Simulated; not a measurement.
All numbers below come from DFT PBE, scalar-relativistic, plane waves, PAW. Cutoff 420 eV, Γ-centred meshes of about 0.25 Å⁻¹ or finer for metals and 0.3 Å⁻¹ for insulators (2π included), Gaussian smearing. No spin polarisation.

These are static total energies at zero pressure.

Two forms of ZrIn2Te2 were relaxed alike.

A.

```
Zr In Te
1.0
     3.84847    0.00000    0.00000
    -1.92423    3.33287    0.00000
     0.00000    0.00000   24.10035
Zr In Te
2 4 4
Direct
  0.00000 0.00000 0.00000
  0.00000 0.00000 0.50000
  0.66667 0.33333 0.81276
  0.33333 0.66667 0.18724
  0.33333 0.66667 0.31276
  0.66667 0.33333 0.68724
  0.66667 0.33333 0.42191
  0.33333 0.66667 0.57808
  0.33333 0.66667 0.92192
  0.66667 0.33333 0.07809
```

B.

```
Zr In Te
1.0
     1.93234    1.11564   11.54631
    -1.93234    1.11564   11.54631
     0.00000   -2.23128   11.54631
Zr In Te
1 2 2
Direct
  0.00000 0.00000 0.00000
  0.20121 0.20121 0.20121
  0.79879 0.79879 0.79879
  0.38733 0.38733 0.38733
  0.61267 0.61267 0.61267
```

Problem. Which would you expect to be lower, and how large is the difference?

Solution. B is lower, by 43 meV/atom. A has space group P6_3/mmc (No. 194), 30.9 Å³/atom and no gap on its mesh; B has space group R-3m (No. 166), 29.9 Å³/atom and no gap. Counting Te atoms around In and Zr (those within 1.25 times the shortest such distance or 1.15 times the sum of covalent radii, 1.27 where that leaves under three; the shortest distance is added where it exceeds 1.18 times the sum of covalent radii), A has Zr 6, In 3 from 3.4 Å and B has Zr 6, In 3 from 3.5 Å. The denser one is the lower, and pressure would at first widen the difference. In A, Zr is surrounded by 6 Te at 2.91 Å; around In lie 1 In at 3.02 Å, 3 Te at 3.44 Å and 6 In at 3.85 Å; around Te lie 3 Zr at 2.91 Å and 3 In at 3.44 Å. In B, Zr has 6 Te at 2.91 Å; In is surrounded by 3 In at 3.27 Å, 3 Te at 3.51 Å and 6 In at 3.86 Å; Te has 3 Zr at 2.91 Å and 3 In at 3.51 Å. Both come from trial cells of a structure search.

Spin–orbit coupling, which can matter for Te, is left out. Trial moments fell under 0.15 μB along the way in P6_3/mmc and R-3m; another start might hold them. Cells relaxed within their symmetry can be saddle points.

Wall times with 5 to 10 atoms in the input, where recorded: PBE single point (2 runs), 48 to 51 s each; PBE cell relaxation (2 runs), 5.3 to 7.3 min each. They ran on one thread of Intel Xeon Platinum 8259CL (Skylake/Cascade Lake). Launch command: `dft run input.yaml --threads 1 --pin off --max-ram 2560MiB --backend cpu --events-out ev --progress --plain --runs-dir out`. This isn't a like-for-like benchmark. The hosts were shared, so the times are rough. The program was a development build.
